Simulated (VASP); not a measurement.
The system is CeTe.

```
Ce Te
1.0
     1.62544    0.93845    5.18616
    -1.62544    0.93845    5.18616
     0.00000   -1.87689    5.18616
Ce Te
1 1
Direct
  0.50000 0.50000 0.50000
  0.00000 0.00000 0.00000
```

The cell comes from a database or a generator and needn't be the stable form of this composition.

Base run:

- Program: VASP 6.6.1
- Functional: LDA
- Potentials or basis: VASP PAW LDA potentials, release 64 (Ce, Te)
- Cutoff: 520 eV
- k mesh: 7 × 7 × 7
- Occupations: gaussian, width 0.05 eV
- Spin: collinear spin, ferromagnetic start
- Starting moments: [1.0, 0.0] μB
- Fixed moment: 2 μB
- Hubbard terms: Ce f U = 6 eV

Its results: pressure 16.2 GPa; net moment 2.00 μB per cell.

Question: The run is repeated on the same cell with these changes: fixed moment from 2 μB to none; further incar settings from ALGO = Normal; EDIFF = 1e-07; NBANDS = 20 to ALGO = Normal; EDIFF = 1e-06; NBANDS = 20. What comes out?

Answer: Pressure 9.3 GPa; net moment -0.01 μB per cell.

Caveats: the magnetic or orbital state may not be the lowest; the total moment is fixed, so each spin has its own Fermi level (some runs).

Timing: of two timed runs behind this (LDA+U single point; inputs of 2 atoms), the shorter needed 2.5 min of wall time and the longer 7.3 min, on one MPI rank of Intel Xeon 6975P-C (Granite Rapids). Launch command: `mpirun -np 1 vasp_std > vasp.out`. The hosts were shared with other jobs.
